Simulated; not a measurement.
Method: DFT PBE, scalar-relativistic, plane waves, PAW. All cells share a 420 eV cutoff and Γ-centred k meshes spaced at most about 0.3 Å⁻¹ (about 0.25 or finer for metals, 2π included). No spin polarisation.

Temperature and zero-point effects are left out.

Two forms of Be₃B were relaxed alike.

1.

```yaml
crystal:
  lattice:
    - [2.28880, 0.00000, 0.00000]
    - [-1.14440, 1.98216, 0.00000]
    - [0.00000, 0.00000, 6.68056]
  atoms:
    - { symbol: Be, position: [0.66667, 0.33333, 0.50000] }
    - { symbol: Be, position: [0.33333, 0.66667, 0.22428] }
    - { symbol: Be, position: [0.33333, 0.66667, 0.77572] }
    - { symbol: B, position: [0.66667, 0.33333, 0.00000] }
```

2.

```yaml
crystal:
  lattice:
    - [3.55974, 0.00000, 0.00000]
    - [0.00000, 3.55974, 0.00000]
    - [0.00000, 0.00000, 3.55974]
  atoms:
    - { symbol: Be, position: [0.00000, 0.50000, 0.00000] }
    - { symbol: Be, position: [0.00000, 0.00000, 0.50000] }
    - { symbol: Be, position: [0.50000, 0.00000, 0.00000] }
    - { symbol: B, position: [0.00000, 0.00000, 0.00000] }
```

Question: Which is lower in energy, and by how much?

Answer: Cell 2 is lower, by 96 meV/atom. Cell 1 has Be and B ordered on hcp sites, space group P-6m2 (No. 187), 7.6 Å³/atom and no gap on its mesh; cell 2 has the anti-ReO3 type, space group Pm-3m (No. 221), 11.3 Å³/atom and no gap. The lower one is the more open, so pressure narrows the difference. Even the lower one lies +0.27 eV/atom against the reference forms of the elements (uncorrected), so neither is stable at this level. In cell 1, Be on a site of symmetry -6m2 has 12 Be at 2.27–2.29 Å; Be on a site of symmetry 3m is surrounded by 3 B at 2.00 Å and 9 Be at 2.27–2.29 Å; B has 6 Be at 2.00 Å and 6 B at 2.29 Å. In cell 2, around Be lie 2 B at 1.78 Å; B is surrounded by 6 Be at 1.78 Å. Both come from invented guesses. The lowest form computed isn't among them: it has the Cu3Au (L1_2) type, space group Pm-3m (No. 221), 7.2 Å³/atom and lies 36 meV/atom below the best shown.

Cells relaxed within their symmetry can be saddle points. Some candidate types were left out of the draw beforehand, so a known form may be missing.
